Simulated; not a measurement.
Input

```yaml
crystal:
  lattice:
    - [0.0, 1.8098765424, 1.8098765424]
    - [1.8098765424, 0.0, 1.8098765424]
    - [1.8098765424, 1.8098765424, 0.0]
  atoms:
    - { symbol: Co, position: [0.0, 0.0, 0.0] }
hamiltonian:
  xc: rpbe
  pseudopotentials:
    kind: paw
    paw:
      Co: "pseudopotentials/Co.paw"
basis:
  ecutwfc: 420
  fft_grid_basis: typed
kpoints:
  mp_grid: { grid: [17, 17, 17], shift: [0, 0, 0] }
magnetization:
  spin_polarized: false
scf:
  occupations: { method: fermi_dirac, width: 0.1 }
  lower_state_search: "off"
output:
  stress: true
```

Output

```
Engine: dft, x86_64-unknown-linux-gnu
Pseudopotentials: kind: paw
Pseudopotential: Co, paw, valence charge 17, recommended cutoff 420 eV (normal) 
Functional definition: RPBE
  parameter kappa = 0.804
  parameter beta = 0.06672455060314922
  exchange = rpbe_x(kappa = kappa, mu = beta*pi^2/3)
  correlation = pbe_c(beta = beta)
Crystal: 1 atoms, lattice volume = 11.857 Å³
Basis set: ecut = 420 eV, 259 PW (Γ)
Bands: 13, of which v1, the nominal top of the filled ones, is band 9 counted from 1 (8 counted from 0)
Symmetry: 48 space group operations
Space group: Fm-3m (ITA 225), of the structure as read, at distance tolerance 2.3e-5 Å
k-points: 165 of 4913
Non-local potential: Co, projectors of the file, l = 0: 3, l = 1: 2, l = 2: 3, l = 3: 1
PAW form: soft (Blöchl's): semilocal exchange-correlation on the pseudo side does not see the compensation charge
PAW frozen core: Co, regenerated for the run's functional, and the local potential with it (the file was generated under x = pbe(κ = 0.804, μ = 0.2195149727645171), c = pbe(β = 0.06672455060314922))
PAW one-centre angular grid: Co, 590 points (default); XC on 64 Gauss nodes
Initial density: superposition of atomic densities (neutral atoms: chi_scale 0, normalization atom), corrected by the library's trained network
Initial wavefunctions: pseudopotential atomic-orbital guess
Functional: x = rpbe, c = pbe(β = 0.06672455060314922)
SCF iter   1: F=—  HF=-5130.751889 eV  |F-HF|=—  |Δ(HF+E_count)|=         —  Δρ=7.19e-3  dr2=2.79e-3  ethr=1.77e-3  ⟨swp⟩=5.1  Hψ=10631  notcnv=0
SCF iter   2: F=—  HF=-5130.751707 eV  |F-HF|=—  |Δ(HF+E_count)|=   1.81e-4  Δρ=1.33e-3  dr2=5.08e-5  ethr=1.64e-5  ⟨swp⟩=1.8  Hψ=4562  notcnv=0
SCF iter   3: F=—  HF=-5130.751768 eV  |F-HF|=—  |Δ(HF+E_count)|=   6.05e-5  Δρ=4.62e-4  dr2=4.80e-6  ethr=2.99e-7  ⟨swp⟩=2.0  Hψ=3574  notcnv=0
iter 4 did not close the SCF: its close was put off for the readings that it lacked (scf_convergence_deferred on its scf_iter line)
SCF iter   4: F=-5130.751780 eV  HF=-5130.751780 eV  |F-HF|=1.08e-8  |Δ(HF+E_count)|=   1.22e-5  Δρ=2.41e-5  dr2=2.49e-8  ethr=2.83e-8  ⟨swp⟩=2.0  Hψ=3573  notcnv=0
iter 5 did not close the SCF: its close was put off for the readings that it lacked (scf_convergence_deferred on its scf_iter line)
SCF iter   5: F=-5130.751780 eV  HF=-5130.751780 eV  |F-HF|=1.82e-12  |Δ(HF+E_count)|=   1.98e-9  Δρ=1.53e-6  dr2=9.44e-11  ethr=1.47e-10  ⟨swp⟩=2.0  Hψ=2921  notcnv=0
SCF iter   6: F=-5130.751780 eV  HF=-5130.751780 eV  |F-HF|=0.00e0  |Δ(HF+E_count)|=  6.91e-11  Δρ=2.39e-7  dr2=1.63e-12  ethr=1.00e-12  ⟨swp⟩=1.1  Hψ=6178  notcnv=0
SCF 1 converged in 6 iterations: F = -5130.751780 eV  dr2 = 1.63e-12
SCF converged after 6 iterations
Free energy (F): -5130.751780 eV
Harris-Foulkes:  -5130.751780 eV  (|F-HF|=0.00e0)
Internal energy: -5130.658926 eV  (E = F + TS)
E sigma→0 (E₀):  -5130.705353 eV
Entropy (-TS):   -0.092855 eV (-92.855 meV/atom)
Fermi energy:    16.708125 eV
--- Per-component energies (eV) ---
  E_band       = -273.166760
  E_kinetic    = 451.274866
  E_local      = -2957.157785  (includes V_loc(G=0)·N_el)
  E_nonlocal   = 452.939574
  E_hartree    = 1235.227381
  E_xc         = -158.249233
  E_vxc        = -203.811606  (∫ρ·V_xc dr)
  E_paw        = -1519.123521  (= ΣΔE_a)
  E_vpaw       = -486.866757  (= ΣTr[D̂ρ^β])
  E_aug_tail   = 0.000113  (compensation charges beyond the density's cutoff)
  E_ewald      = -2635.524000
  E_core_change = -0.046320  (= ΣΔE_core)
  E_smearing   = -0.092855  (= −TS)
  E_closure    = 0.000000  (closes the sum)
  Σ components = -5130.751780   (vs F -5130.751780, Δ=0.00e0)
--- Stress (GPa, compression-positive) ---
      -19.969965       0.000000      -0.000000
       -0.000000     -19.969965       0.000000
        0.000000       0.000000     -19.969965
  P = ⅓ Tr σ = -19.9700 GPa (-199.700 kbar)
```

Command:

```sh
dft run input.yaml --threads 2 --pin off --max-ram 5120MiB --backend cpu --events-out ev --progress --plain --runs-dir out
```

On 2 threads of Intel(R) Xeon(R) Platinum 8488C (Sapphire Rapids) (shared host) this took about 0.95 s of wall time and 1.5 s of CPU time.
